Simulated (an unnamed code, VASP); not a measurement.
## WC: VASP beside the unnamed code

File INCAR:

```
SYSTEM = WC
PREC = Accurate
ENCUT = 600
EDIFF = 1E-6
ISMEAR = -1
SIGMA = 0.05
LREAL = .False.
LASPH = .True.
NELM = 100
ALGO = Normal
ISIF = 3
LWAVE = .False.
LCHARG = .False.
GGA = PE
IBRION = 2
NSW = 100
EDIFFG = -0.005
```

KPOINTS

```
Automatic mesh
0
Gamma
  12 12 7
  0 0 0
```

Contents of POSCAR:

```
WC
1.0
    3.4846027458      0.0000000000      0.0000000000
   -1.7423013729      3.0177545000      0.0000000000
    0.0000000000      0.0000000000      5.6799024757
W C
2 2
Direct
    0.3333333333      0.6666666667      0.0000000000
    0.6666666667      0.3333333333      0.5000000000
    0.3333333333      0.6666666667      0.3760000000
    0.6666666667      0.3333333333      0.8760000000
```

Input for the unnamed code:

```yaml
crystal:
  lattice:
    - [3.4846027458, 0.0, 0.0]
    - [-1.7423013729, 3.0177545, 0.0]
    - [0.0, 0.0, 5.6799024757]
  atoms:
    - { symbol: W, position: [0.3333333333, 0.6666666667, 0.0] }
    - { symbol: W, position: [0.6666666667, 0.3333333333, 0.5] }
    - { symbol: C, position: [0.3333333333, 0.6666666667, 0.376] }
    - { symbol: C, position: [0.6666666667, 0.3333333333, 0.876] }
kpoints:
  mp_grid: { grid: [12, 12, 7] }
scf:
  occupations: { method: fermi_dirac, width: 0.05 }
hamiltonian:
  xc: pbe
  pseudopotentials: { kind: paw }
output:
  forces: true
  stress: true
relax:
  f_tol: 0.005
  max_steps: 80
  cell: {}
```

Alike in both runs: task relaxation of cell and atoms; functional PBE; k mesh 12 × 12 × 7; occupations fermi-dirac, width 0.05 eV; no spin polarisation.

```csv
,VASP,unnamed code
version,VASP 6.6.1,unnamed code
potentials or method,"VASP PAW PBE potentials, release 64 (W_sv, C)","PAW with the unnamed code's default frozen-core files, scalar-relativistic"
plane-wave cutoff (eV),600,420
valence electrons in the cell,36,36
```

|  | VASP | unnamed code | unnamed code less VASP |
| --- | --- | --- | --- |
| relaxed volume (Å³/atom) | 12.71 | 12.68 | -0.028 |
| relaxed cell length with the largest relative difference (Å) | 6.000 | 5.994 | -0.0066 |
| energy change over the relaxation (meV/atom) | -287 | -292 | -4.7 |

Spin-orbit coupling is left out, which matters for the levels of W.
